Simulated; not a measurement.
Kick test of a cell of Al₃Ni₂

The cell was found from a proposed guess, not taken from experiment.

These are results of an electronic-structure code, DFT PBE, scalar-relativistic, plane waves, PAW, not measurements. Settings: cutoff 420 eV, Γ-centred mesh 12×12×6 on the computed 5-atom cell, Gaussian smearing of 0.10 eV; no spin polarisation.

The cell below (5 atoms, space group P-3m1 (No. 164)) is relaxed within its symmetry.

```xyz
5
Lattice="4.0355 0.0000 0.0000 -2.0178 3.4949 0.0000 0.0000 0.0000 4.9212" Properties=species:S:1:pos:R:3 pbc="T T T"
Al    0.0000    0.0000    0.0000
Al    2.0178    1.1650    1.7348
Al    0.0000    2.3299    3.1864
Ni    2.0178    1.1650    4.1993
Ni    0.0000    2.3299    0.7218
```

For the test a repeat of it with 10 atoms (edges 4.04, 4.92, 6.99 Å) was strained at random (σ = 1.5 % a component), the atoms were moved at random (σ = 0.15 Å), and all was relaxed again on a coarse 6×4×4 mesh (in the run’s order of axes) with 0.20 eV smearing, with no symmetry imposed.

Trial moments died out on the coarse mesh, so the last step has no spin; another magnetic start might hold.

Question: What happens?

Answer: It returns, within 2 meV/atom of the unmoved cell on that mesh and with the same symmetry when read at 0.1 Å (C2/m at 0.01 Å, so small strains and shifts remain). No instability shows in this cell; modes of other wave vectors, which need another repeat, aren't tested.

Wall-clock times, where recorded: PBE single point (10 atoms), 19 s; PBE cell relaxation (3 runs, 5 to 10 atoms), 15 s to 5.4 min each. They ran on one thread of Arm Neoverse V2. Launch command: `dft run input.yaml --threads 1 --pin off --max-ram 2560MiB --backend cpu --events-out ev --progress --plain --runs-dir out`. Each time covers all that its run computed. The hosts were shared, so the times are rough. The program was a development build.
